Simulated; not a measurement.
Theory: DFT PBE, scalar-relativistic, plane waves, PAW. All cells share a 420 eV cutoff and Γ-centred k meshes spaced at most about 0.3 Å⁻¹ (2π included). No spin polarisation.

Temperature and zero-point effects are left out.

Two relaxed structures of Al₂BAs₃:

1. Space group P6_3mc (No. 186), hexagonal, a = 3.822 Å, c = 19.260 Å. Around Al on its first site lie 4 As at 2.40–2.50 Å; Al on its second site is surrounded by 4 As at 2.40–2.46 Å; B has 1 As at 2.10 Å and 3 As at 2.30 Å; As on its first site has 3 B at 2.30 Å and 1 Al at 2.50 Å; As on its second site is surrounded by 4 Al at 2.40–2.46 Å; 1 more site not described.

2. Space group I-4m2 (No. 119), tetragonal, a = 3.799 Å, c = 16.744 Å. Around Al lie 4 As at 2.43–2.44 Å; B has 4 As at 2.22 Å; around As on a site of symmetry 2mm lie 2 B at 2.22 Å and 2 Al at 2.44 Å; As on a site of symmetry -4m2 has 4 Al at 2.43 Å.

**Question.** Which form is favoured at zero pressure, and by what margin per atom?

**Answer.** Cell 2 is lower, by 30 meV/atom. Cell 1 has Al and B ordered on wurtzite sites, space group P6_3mc (No. 186), 20.3 Å³/atom and a gap of 0.19 eV on its mesh; cell 2 has Al and B ordered on zinc blende sites, space group I-4m2 (No. 119), 20.1 Å³/atom and a gap of 0.84 eV. Counting As atoms around Al and B (those within 1.25 times the shortest such distance or 1.15 times the sum of covalent radii, 1.27 where that leaves under three; a plus sign parts nearer from farther groups), cell 1 has Al 4, B 1+3 and cell 2 has Al 4, B 4. Both come from invented guesses. Shaken at random and relaxed again, cell 2 came back.

Kohn–Sham gaps at this level usually fall short of measured ones. Cells without such a test can be saddle points.
